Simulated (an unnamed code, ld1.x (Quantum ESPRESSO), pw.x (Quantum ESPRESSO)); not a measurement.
# From atom to crystal: TM potential for ruthenium (Ru)

ld1.x (Quantum ESPRESSO) 7.5 input, shortened:

```
&input
   title='Ru', zed=44., rel=1, dft='PBE', iswitch=3,
   config='[Kr] 4d7 5s0 5p1'
 /
 &inputp
   pseudotype=2, tm=.true., lloc=-2, rcloc=2.95,
   nlcc=.false.
 /
3
5S  1  0   0.00   0.00  2.00  2.00  0.0
5P  2  1   1.00   0.00  3.85  3.85  0.0
4D  3  2   7.00   0.00  1.85  1.85  0.0
 &test
   configts(1)='4d7 5s0 5p1'
 /
```

Atomic tests: cutoffs needed: 50 Ry and 55 Ry (the cutoffs (Ry, on a coarse ladder) from which the occupation-weighted sum of valence levels, in a spherical-Bessel basis at the reference potential, stays within 10 and 1 mRy of its value at 400 Ry); ghost test: no extra level below or beside the all-electron valence levels (s, p, d, f tested) (spherical-Bessel basis up to 400 Ry, 20 bohr box); largest excitation error: -361 meV (all-electron minus pseudo) for 4d5 5s0 5p0, out of 7 test configurations.

Crystal test: fcc Ru in pw.x 7.5, no spin, 15³ k-points, Fermi–Dirac smearing 0.01 Ry, cutoffs 70/280 Ry. The reference is all-electron LAPW (unnamed code) with the same functional, mesh and smearing; V0 and B0 come from Birch–Murnaghan fits to the pressures at five volumes. Errors are pseudo minus all-electron; Δ is the rms difference of the E(V) curves that follow from these fits, minima aligned, over ±6 % about the mean V0. Mesh and smearing are coarse, so the numbers serve the comparison and aren't converged zero-temperature values; the lattice is a test structure that the element need not adopt.

All-electron: a0 = 3.812 Å (V0 = 13.85 Å³/atom), B0 = 303.1 GPa.

Problem. How far does the potential miss the all-electron equation of state?

Solution. mean pressure error (GPa): +20.22. The pressure does not cross zero within the volumes sampled, so no fit is given. The largest radius (3.85 bohr) exceeds half the bond length (2.54 bohr), so the spheres overlap, which is one possible source of error among others. This is a poor potential for the solid.

```tsv
V (Å³/atom)	P all-electron (GPa)	P pseudo (GPa)
13.123	18.67	43.34
13.469	9.10	31.28
13.814	0.83	20.80
14.159	-6.32	11.70
14.505	-12.49	3.79
```

Problem. At the middle volume, how do free energy and pressure move when the wave cutoff is lowered (ecutrho kept at four times it)?

Solution.

| cutoff (Ry) | shift of F (meV/atom) | shift of P (GPa) |
| --- | --- | --- |
| 32 | +2984.2 | -144.98 |
| 42 | +358.8 | -28.24 |
| 56 | +4.7 | -0.50 |

The run at the middle volume (120 k-points, 8 iterations) took about 12 s on one core of a shared host (Neoverse-V2, 96 threads, 742 GiB, load 53).
